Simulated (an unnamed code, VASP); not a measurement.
# Two plane-wave programs on Ge

```xyz
4
Lattice="-3.2583 3.2583 3.2583 3.2583 -3.2583 3.2583 3.2583 3.2583 -3.2583" Properties=species:S:1:pos:R:3 pbc="T T T"
Ge    2.4438    2.4438    2.4438
Ge    0.8146    4.0729   -0.8146
Ge    4.0729   -0.8146    0.8146
Ge   -0.8146    0.8146    4.0729
```

Alike in both runs: task relaxation of cell and atoms; functional PBE; k mesh 4 × 4 × 4; occupations gaussian, width 0.1 eV; no spin polarisation.

|  | VASP | unnamed code |
| --- | --- | --- |
| version | VASP 6.6.1 | unnamed code |
| potentials or method | VASP PAW PBE potentials, release 64 (Ge_d) | scalar-relativistic, plane waves, PAW |
| plane-wave cutoff (eV) | 600 | 420 |
| valence electrons in the cell | 56 | 56 |

The unnamed code gave:

```
gap on the k mesh at the Fermi level, each at its own relaxed structure (eV) : none
relaxed volume (Å³/atom)                                                     : 40.88
relaxed cell length with the largest relative difference (Å)                 : 5.967
energy change over the relaxation (meV/atom)                                 : -103
```

Problem. Estimate VASP's values.

Solution. gap on the k mesh at the Fermi level, each at its own relaxed structure (eV): none; relaxed volume (Å³/atom): 41.09; relaxed cell length with the largest relative difference (Å): 5.977; energy change over the relaxation (meV/atom): -102.

A gap of «none» marks a metal or a gap that the smearing closes.

Caveats: the volume moved by over 15 % (VASP).

Cost of the runs:

- unnamed code: 11 s of wall time on 1 thread of an Intel Xeon 6975P-C (Granite Rapids), started by `dft run input.yaml --threads 1 --pin off --max-ram 2048MiB --backend cpu --events-out ev --progress --plain --runs-dir out`.

Each time is that of a single run on a shared host, so it is rough. The unnamed code's time covers its whole relaxation, of 5 steps. The unnamed code was a development build. These times show the scale of the cost.
